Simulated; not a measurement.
# RaF2 (CdI2 type): response to moved atoms and strain

How does RaF2 (CdI2 type) push back when it is distorted? Each run changes the relaxed cell in one way. The start comes from a prototype table, not from a measured structure.

Program: an electronic-structure code. Level of theory: DFT PBEsol, scalar-relativistic, plane waves, PAW. These are calculated values, not measurements.

### 1 The system as given

Symmetry: P-3m1, No. 164, trigonal system. The conventional cell has a = 4.295 Å, b = 4.295 Å, c = 6.739 Å, α = 90.00°, β = 90.00°, γ = 120.00°. Ra (site symmetry -3m) has 6 F at 2.66 Å as nearest neighbours. F (site symmetry 3m) has 3 Ra at 2.66 Å as nearest neighbours.

As a file:

```xyz
3
Lattice="4.2946 0.0000 0.0000 -2.1473 3.7192 0.0000 0.0000 0.0000 6.7395" Properties=species:S:1:pos:R:3 pbc="T T T"
Ra    0.0000    0.0000    0.0000
F     0.0000    2.4795    0.9636
F     2.1473    1.2397    5.7759
```

This cell comes from an earlier session at PBEsol: 35.882 Å³/atom at -0.02 GPa, on a 6×6×4 mesh.

The changes: atom 2 (F) moved 0.08 Å along z; strain e2 = -0.02, atoms carried along.

### 2 Atom 2 (F) moved 0.08 Å along z

The input, input.yaml:

```yaml
crystal:
  lattice:
    - [4.294582979, 0.0, 0.0]
    - [-2.1472914895, 3.7192179584, 0.0]
    - [0.0, 0.0, 6.7394815637]
  atoms:
    - { symbol: Ra, position: [0.0, 0.0, 0.0] }
    - { symbol: F, position: [0.3333333333, 0.6666666667, 0.1548510018] }
    - { symbol: F, position: [0.6666666667, 0.3333333333, 0.8570193475] }
basis:
  ecutwfc: 600
  ecutrho_ratio: 5
kpoints:
  mp_grid: { grid: [6, 6, 4] }
hamiltonian:
  xc: pbesol
scf:
  occupations: { method: gaussian, width: 0.05 }
output:
  forces: true
  stress: true
  eigenvalues: true
  write_density: true
  write_potential: true
  elf: true
  volumetric_format: npy
```

Command:

```
dft run input.yaml --threads 4 --pin off --max-ram 4096MiB --backend cpu --events-out ev --progress --plain --runs-dir out
```

Log, cut to the lines that bear on the results:

```text
Warning: RAYON_NUM_THREADS=4 ignored (pool sized by the plan → 4); use --threads N
[...]
Pseudopotentials: kind: paw
Pseudopotential: Ra, paw, valence charge 20, recommended cutoff 540 eV (normal), Ra.paw
Pseudopotential: F, paw, valence charge 7, recommended cutoff 420 eV (normal), F.paw
Functional definition: PBEsol
[...]
Crystal: 3 atoms, lattice volume = 107.646 Å³
Basis set: ecut = 600 eV, 3573 PW (Γ), exchange–correlation on 80×80×128 points (8 copies of the dense FFT grid, shifted against one another)
Bands: 21, of which v1, the nominal top of the filled ones, is band 17 counted from 1 (16 counted from 0)
Symmetry: 6 space group operations
Space group: P3m1 (ITA 156), of the structure as read, at distance tolerance 4.8e-5 Å
k-points: 24 of 144 (time reversal used)
[...]
SCF iter   1: F=—  HF=-16800.412787 eV  |F-HF|=—  |Δ(HF+E_count)|=         —  Δρ=1.85e-1  dr2=3.66e1  ethr=3.10e-3  ⟨swp⟩=11.7  Hψ=3850  notcnv=0
[...]
SCF iter  11: F=-16791.426739 eV  HF=-16791.426739 eV  |F-HF|=1.32e-8  |Δ(HF+E_count)|=   6.10e-8  Δρ=1.93e-6  dr2=5.88e-9  ethr=2.94e-10  ⟨swp⟩=14.9  Hψ=4947  notcnv=0
[...]
WARN: The output density's exchange-correlation potential varies sharply where the density is thin. Do not read a vacuum level from v_tot or v_xc, or from such a field of the output density. On a cell that repeats whose density bears no net charge and no dipole along the vacuum's axis use [...]
SCF converged after 11 iterations
Free energy (F): -16791.426739 eV
[...]
E sigma→0 (E₀):  -16791.426739 eV
Fermi energy:    2.701790 eV
[...]
--- Forces (eV/Å), atoms counted from 1 ---
  atom   1  Ra     0.00000000     0.00000000     0.15455899
  atom   2  F      0.00000000     0.00000000    -0.19666624
  atom   3  F     -0.00000000    -0.00000000     0.04200010
[...]
--- Stress (GPa, compression-positive) ---
       -0.521614       0.000000       0.000000
        0.000000      -0.521614       0.000000
        0.000000       0.000000      -0.374389
  P = ⅓ Tr σ = -0.4725 GPa (-4.725 kbar)
--- Band table (eV; the first three rows and the last of 24) ---
  k-point 0: bands = ["-59.0488", "-59.0312", "-59.0312", "-58.9852", "-58.9852", "-25.2504", "-19.0353", "-18.8445", "-6.9187", "-6.7702", "-6.7702", "-1.3855", "-1.3855", "-0.9954", "-0.4474", "-0.1651", "-0.1651", "5.4005", "8.8437", "9.4231", "9.4231"]
[...]
```

Run time: 6.8 s. Hardware: 4 threads of Arm Neoverse N1, shared host; peak memory 0.64 GiB.

This gives: volume 35.882 Å³/atom, pressure -0.47 GPa, mesh gap 5.40 eV.

Forces on the atoms, as numbers:

| atom | x (eV/Å) | y (eV/Å) | z (eV/Å) |
| --- | --- | --- | --- |
| Ra1 | 0.000 | 0.000 | 0.155 |
| F2 | 0.000 | 0.000 | -0.197 |
| F3 | 0.000 | 0.000 | 0.042 |

Density in a lattice plane of the grid's cell (edges 4.29 and 6.74 Å, at 0.000 of the third edge), which holds Ra.

Ten even steps from ' ' (-0.06 e/Å³) to '@' (40.47 e/Å³):
```
::::..                      ..::
..                              
                                
                                
                                
                                
                                
                                
                                
                                
                                
                                
                                
                                
                                
                                
                                
..                              
::::..                      ..::
@@::..                      ..::
```
Columns run along the first of these edges and rows up along the second, over one cell in 16 and 20 even steps from the bottom left corner. Atoms in the plane (fractional): Ra at (0.00, 0.00).

ELF in the same plane.

Values, 12 rows by 8 columns:
```
0.34 0.64 0.59 0.06 0.11 0.06 0.59 0.64
0.75 0.70 0.20 0.08 0.28 0.08 0.20 0.70
0.40 0.21 0.03 0.09 0.22 0.09 0.03 0.21
0.02 0.01 0.01 0.04 0.09 0.04 0.01 0.01
0.00 0.00 0.00 0.00 0.01 0.00 0.00 0.00
0.00 0.00 0.00 0.00 0.00 0.00 0.00 0.00
0.00 0.00 0.00 0.01 0.01 0.01 0.00 0.00
0.02 0.01 0.01 0.06 0.11 0.06 0.01 0.01
0.38 0.19 0.03 0.10 0.25 0.10 0.03 0.19
0.75 0.70 0.20 0.08 0.29 0.08 0.20 0.70
0.34 0.64 0.59 0.06 0.09 0.06 0.59 0.64
0.00 0.30 0.69 0.09 0.02 0.09 0.69 0.30
```
Columns run along the first of these edges and rows up along the second, over one cell in 8 and 12 even steps from the bottom left corner. Atoms in the plane (fractional): Ra at (0.00, 0.00).

Both are smooth fields of the valence electrons: close to the nuclei they are not physical.

The highest ELF values outside the cores: 0.82 in the shell around F, 0.6 Å from F; 0.76 beside Ra, off the lines to its neighbours, 1.2 Å from Ra.

ELF in the plane through atom 1 (Ra) and two of its nearest F neighbours, 7.2 Å on a side, that atom in the middle and its first bond to the right.

Ten even steps from ' ' (0.00) to '@' (0.81):
```
##%%%%%%==    ::++**++==::..                      
****%%@@##....**@@@@@@%%**--..                    
    --%%##::::%%@@%%%%@@%%++::                    
    ::##%%::--@@@@##%%@@@@++::                    
====##%%##..::##@@@@@@@@**::                      
%%%%%%**--    ::++++==::..  ..          ....      
==::......        ..--==**####++..    --====--::..
..::++####++..  --##%%%%%%%%@@%%==  ::##%%@@%%**--
**@@@@@@@@@@==..++%%##--  --##%%++..++@@@@@@@@@@**
%%@@%%**%%@@++..++%%++      ++%%++..**@@%%++@@@@##
##@@@@@@@@@@==..++%%##--  --##%%++..++@@@@@@@@@@**
==##%%@@%%##::  --%%@@%%%%%%%%##::  ::**####**--..
..::==++==--    ..++####**++--..        ......::==
      ....              ..::--====::    --**%%%%%%
                      ::**%%@@@@@@**....##%%##====
                    ::++@@@@%%##@@@@::::%%##::    
                    ::++@@@@%%%%@@%%::::##%%--    
                    ..--**@@@@@@@@**....##@@%%****
                      ..--++****++--    ==%%%%%%##
```
Atoms in the plane (Å from the middle): F (2.7, 0.0), Ra (3.5, -2.5), F (0.8, -2.6), F (-0.8, 2.5), Ra (0.0, 0.0), F (-2.7, 0.0), Ra (-3.5, 2.5).

### 3 Strain e2 = -0.02, atoms carried along

The input, input.yaml:

```yaml
crystal:
  lattice:
    - [4.294582979, 0.0, 0.0]
    - [-2.1472914895, 3.6448335993, 0.0]
    - [0.0, 0.0, 6.7394815637]
  atoms:
    - { symbol: Ra, position: [0.0, 0.0, 0.0] }
    - { symbol: F, position: [0.3333333333, 0.6666666667, 0.1429806525] }
    - { symbol: F, position: [0.6666666667, 0.3333333333, 0.8570193475] }
basis:
  ecutwfc: 600
  ecutrho_ratio: 5
kpoints:
  mp_grid: { grid: [6, 6, 4] }
hamiltonian:
  xc: pbesol
scf:
  occupations: { method: gaussian, width: 0.05 }
output:
  forces: true
  stress: true
  eigenvalues: true
```

Command:

```
dft run input.yaml --threads 4 --pin off --max-ram 4096MiB --backend cpu --events-out ev --progress --plain --runs-dir out
```

Log, cut to the lines that bear on the results:

```text
Warning: RAYON_NUM_THREADS=4 ignored (pool sized by the plan → 4); use --threads N
[...]
[... 4 set-up lines as earlier in the session ...]
[...]
Crystal: 3 atoms, lattice volume = 105.493 Å³
Basis set: ecut = 600 eV, 3521 PW (Γ), exchange–correlation on 80×80×128 points (8 copies of the dense FFT grid, shifted against one another)
Bands: 21, of which v1, the nominal top of the filled ones, is band 17 counted from 1 (16 counted from 0)
Symmetry: 4 space group operations
Space group: C2/m (ITA 12), of the structure as read, at distance tolerance 4.7e-5 Å
k-points: 47 of 144
[...]
SCF iter   1: F=—  HF=-16800.201731 eV  |F-HF|=—  |Δ(HF+E_count)|=         —  Δρ=1.81e-1  dr2=3.44e1  ethr=3.10e-3  ⟨swp⟩=11.8  Hψ=7619  notcnv=0
[...]
SCF iter   9: F=-16791.424029 eV  HF=-16791.424029 eV  |F-HF|=5.57e-8  |Δ(HF+E_count)|=   7.91e-7  Δρ=4.63e-6  dr2=2.61e-8  ethr=2.94e-10  ⟨swp⟩=10.7  Hψ=7255  notcnv=0
[...]
SCF converged after 9 iterations
Free energy (F): -16791.424029 eV
[...]
E sigma→0 (E₀):  -16791.424029 eV
Fermi energy:    2.879485 eV
[...]
--- Forces (eV/Å), atoms counted from 1 ---
  atom   1  Ra     0.00000000     0.00000000     0.00000000
  atom   2  F      0.00000000     0.06154434     0.09627821
  atom   3  F      0.00000000    -0.06154434    -0.09627821
[...]
--- Stress (GPa, compression-positive) ---
        0.661565       0.000000       0.000000
        0.000000       1.632195       0.184143
        0.000000       0.184143       0.277942
  P = ⅓ Tr σ = 0.8572 GPa (8.572 kbar)
--- Band table (eV; the first three rows and the last of 47) ---
  k-point 0: bands = ["-58.6988", "-58.6799", "-58.6797", "-58.6304", "-58.6298", "-24.9599", "-18.9156", "-18.8233", "-6.6261", "-6.5011", "-6.4983", "-1.3826", "-1.3738", "-0.9266", "-0.3866", "-0.0310", "0.0194", "5.5553", "9.2630", "9.6679", "9.8264"]
[...]
```

It took 6.4 s on 4 threads of Arm Neoverse N1, shared host; peak memory 0.72 GiB.

This gives: volume 35.164 Å³/atom, pressure 0.86 GPa, gap on the mesh 5.35 eV.

Forces on the atoms, as numbers:

| atom | x (eV/Å) | y (eV/Å) | z (eV/Å) |
| --- | --- | --- | --- |
| F2 | 0.000 | 0.062 | 0.096 |
| F3 | 0.000 | -0.062 | -0.096 |

### 4 The distortions side by side

| change | change of free energy (meV/atom) | largest force (eV/Å) | largest change of stress (GPa) |
| --- | --- | --- | --- |
| atom 2 (F) moved 0.08 Å along z | 2.61 | 0.197 | 0.50 |
| strain e2 = -0.02, atoms carried along | 3.51 | 0.114 | 1.65 |

Moving atom 2 by 0.08 Å meets a restoring force of 0.197 eV/Å along the move, a force constant of about 2.5 eV/Å². The strain e2 = -0.02 changes that stress component by +1.65 GPa (compression positive), a ratio of 83 GPa; that is a secant over a finite strain with the atoms carried along, not the elastic constant. No change lowers the energy by more than 0.5 meV/atom; other distortions weren't tried. Spin–orbit coupling is left out, though the cell holds Ra; in elements this heavy it can shift levels and gaps by tenths of an eV. No dispersion term is included, so distances between weakly bound layers or units are the least certain numbers.

These are semilocal Kohn-Sham gaps, which aren't the measured quantity. Such gaps usually fall short of the measured ones.
